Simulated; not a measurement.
Input of a run:

File input.yaml:

```yaml
crystal:
  lattice:
    - [3.58633, 0.0, 0.0]
    - [0.0, 3.58633, 0.0]
    - [0.0, 0.0, 2.80932]
  atoms:
    - { symbol: Ti, position: [0.0, 0.0, 0.0] }
    - { symbol: As, position: [0.5, 0.5, 0.0] }
hamiltonian:
  xc: pbe0
  pseudopotentials: { kind: paw_fr }
magnetization:
  noncollinear: true
  spin_orbit: true
kpoints:
  mp_grid: { grid: [4, 4, 4] }
scf:
  occupations: { method: fermi_dirac, width: 0.05 }
output:
  forces: true
  stress: true
  eigenvalues: true
  write_density: true
  write_potential: true
  elf: true
  volumetric_format: npy
```

Potentials or basis: built-in PAW.

Launch:

```bash
$ dft run input.yaml --threads 2 --pin off --max-ram 5632MiB --backend cpu --events-out ev --progress --plain --runs-dir out
```

Q: Estimate the band gap on the k mesh.

A: None (metal or under the smearing width).

Q: Estimate the pressure.

A: 3.1 GPa.

Stress tensor (GPa, compression positive):
```
-1.87  0.00  0.00
 0.00 -1.87  0.00
 0.00  0.00 13.11
```

Caveat: the k mesh is coarse (spacing up to 0.56 Å⁻¹), so the values aren't converged, least of all with exact exchange; the PAW data sets come from PBE, with cores solved anew for the run's functional, which leaves a small shift of forces and pressure; the thresholds are loose for stress.

Timing: a run of the PBE0 single point with spin-orbit coupling behind this (2 atoms in its input) took 2.2 min (wall time) on 2 threads of Arm Neoverse V1, with a peak memory of 1.2 GiB. The host was shared, so the time is rough. The program was a development build.
